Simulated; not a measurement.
## Trial structures of Cd₃TePb₄: starts and ends

Computed with DFT PBE, scalar-relativistic, plane waves, PAW. All cells share a 420 eV cutoff and Γ-centred k meshes spaced about 0.3 Å⁻¹ or finer (0.25 for metals, 2π included). No spin polarisation in the final relaxations.

Each guess was relaxed in cell and atoms at zero pressure, within the symmetry of its start. Temperature and zero-point effects are left out. Coordination counts Cd or Pb atoms around Te (for each partner element, those within 1.25 times its shortest distance or 1.15 times the sum of covalent radii, where it is the nearest in units of that sum or under 1.3; the shortest distance is added where it is long for a bond).

```csv
guess,made from,start group,V start (Å³/atom),end group,V end (Å³/atom),coordination at the end,gap on mesh (eV),E over the lowest end (meV/atom)
1,Pb4Se3S type,P4/mmm,28.6,P4/mmm,31.7,Te 6,0,20
2,random cell,P6/mmm,35.0,?,?,?,?,?
3,random cell,P6mm,32.8,P6mm,30.6,Te 8,0,20
4,random cell,P6/mmm,31.4,P6/mmm,30.9,Te 8,0,23
5,random cell,Im-3m,28.8,Im-3m,29.4,Te 8 from 3.4 Å,0,0
6,Ba3SnS4 type,Pm-3m,31.3,Pm-3m,31.7,Te 6,0,19
```

Guess 2 as it starts:

```
Cd Te Pb
1.0
     6.26143    0.00000    0.00000
    -3.13071    5.42255    0.00000
     0.00000    0.00000    8.23584
Cd Te Pb
3 1 4
Direct
  0.50000 0.00000 0.50000
  0.00000 0.50000 0.50000
  0.50000 0.50000 0.50000
  0.00000 0.00000 0.50000
  0.33333 0.66667 0.74352
  0.66667 0.33333 0.74352
  0.66667 0.33333 0.25648
  0.33333 0.66667 0.25648
```

Task: Predict the end of this guess and its energy over the lowest end.

Result: It ends in space group P6/mmm (No. 191), with a = 6.147 Å, c = 8.617 Å, 35.3 Å³/atom and no gap. It lies 101 meV/atom over the lowest end, above guess 4 and so the highest of the set. Counting Cd or Pb atoms around Te, this end has Te 6 and the lowest (guess 5) has Te 8 from 3.4 Å.

```
CELL_PARAMETERS angstrom
6.14733 0.00000 0.00000
-3.07366 5.32374 0.00000
0.00000 0.00000 8.61691
ATOMIC_POSITIONS crystal
Cd 0.50000 0.00000 0.50000
Cd 0.00000 0.50000 0.50000
Cd 0.50000 0.50000 0.50000
Te 0.00000 0.00000 0.50000
Pb 0.33333 0.66667 0.81265
Pb 0.66667 0.33333 0.81265
Pb 0.66667 0.33333 0.18735
Pb 0.33333 0.66667 0.18735
```

Energies over the elements count from the elements' standard structures at the same level, with no fitted energy shifts.

Task: Is the lowest end bound against the elements?

Result: No: its formation energy is +0.03 eV/atom. The separate elements lie lower, so it is unstable against them.

The k mesh leaves some 4 meV/atom of noise in the energy of each metallic cell. These runs have no spin–orbit coupling, which can matter for Pb and Te. The reference form of Te is held partly by dispersion forces, which this level lacks. Cells relaxed within their symmetry can be saddle points. A lower structure may well exist outside this small set. Some candidate types were left out of the draw beforehand, so a known form may be missing.

Time and hardware: 12 of the runs behind this (PBE cell relaxation; inputs of 8 atoms) needed 20 s to 6.6 min of wall time each (median 1.9 min), on one thread of Intel Xeon at 2.7 GHz. Launch command: `dft run input.yaml --threads 1 --pin off --max-ram 2560MiB --backend cpu --events-out ev --progress --plain --runs-dir out`. The hosts were shared, and the program was a development build.
